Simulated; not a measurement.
Computed with DFT PBE, scalar-relativistic, plane waves, PAW. All cells share a 420 eV cutoff and Γ-centred k meshes spaced at most about 0.3 Å⁻¹ (about 0.25 or finer for metals, 2π included). No spin polarisation in the final relaxations.

All energies are static (0 K, no zero-point motion). All come from trial cells, and lower structures may exist.

Question: These unrelaxed guesses for IrRu2 are each relaxed within their symmetry. Order them by the energy at which they end, lowest first.
A.

```
CELL_PARAMETERS angstrom
2.68172 0.00000 0.00000
-1.34086 2.32244 0.00000
0.00000 0.00000 13.15232
ATOMIC_POSITIONS crystal
Ru 0.33333 0.66667 0.91667
Ru 0.33333 0.66667 0.25000
Ru 0.66667 0.33333 0.08333
Ru 0.66667 0.33333 0.75000
Ir 0.33333 0.66667 0.58333
Ir 0.66667 0.33333 0.41667
```

B.

```
CELL_PARAMETERS angstrom
2.70160 0.00000 0.00000
-1.35080 2.33965 0.00000
0.00000 0.00000 12.95946
ATOMIC_POSITIONS crystal
Ru 0.33333 0.66667 0.91667
Ru 0.33333 0.66667 0.58333
Ru 0.66667 0.33333 0.08333
Ru 0.66667 0.33333 0.41667
Ir 0.33333 0.66667 0.25000
Ir 0.66667 0.33333 0.75000
```

C.

```
CELL_PARAMETERS angstrom
-1.34136 1.34136 5.69090
1.34136 -1.34136 5.69090
1.34136 1.34136 -5.69090
ATOMIC_POSITIONS crystal
Ru 0.33333 0.33333 0.00000
Ru 0.66667 0.66667 0.00000
Ir 0.00000 0.00000 0.00000
```

Answer: B (ends in P6_3/mmc, 0 meV/atom), A (ends in P-3m1, 23 meV/atom), C (ends in I4/mmm, 48 meV/atom).

These runs have no spin–orbit coupling, which can matter for Ir. Cells relaxed within their symmetry can be saddle points. Some types were kept out of the candidates beforehand, so the set may lack a known form.

Timing: 3 of the runs behind this (PBE cell relaxation; inputs of 3 to 6 atoms) needed 5.2 to 6.6 min of wall time each, on one thread of AMD EPYC (Zen 3). Launch command: `dft run input.yaml --threads 1 --pin off --max-ram 2560MiB --backend cpu --events-out ev --progress --plain --runs-dir out`. The hosts were shared with other jobs. The program was a development build.
